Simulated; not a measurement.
# Structure optimisation: lithium, diamond

Theory: DFT, RPBE, plane waves (420 eV) with PAW, scalar-relativistic. The PAW files were generated under PBE, with cores re-solved for the functional.

k-point mesh 9×9×9, Fermi-Dirac smearing 0.1 eV, no spin polarisation. Cell and atoms relax.

Starting structure:

```xyz
2
Lattice="0.0000 3.0784 3.0784 3.0784 0.0000 3.0784 3.0784 3.0784 0.0000" Properties=species:S:1:pos:R:3 pbc="T T T"
Li    0.7696    0.7696    0.7696
Li    5.3872    5.3872    5.3872
```

Task: What cell does the relaxation end in?

Result: Fd-3m with a = 6.004 Å; 27.05 Å³ per atom against 29.17 at the start (-7.3 %).

Task: How much energy does the relaxation gain?

Result: 2.2 meV per atom.

Timing: the RPBE relaxation behind this (2 atoms in its input) took 1.2 s on 2 threads of Arm Neoverse V2. The host was shared, so the time is rough. The program was a development build.
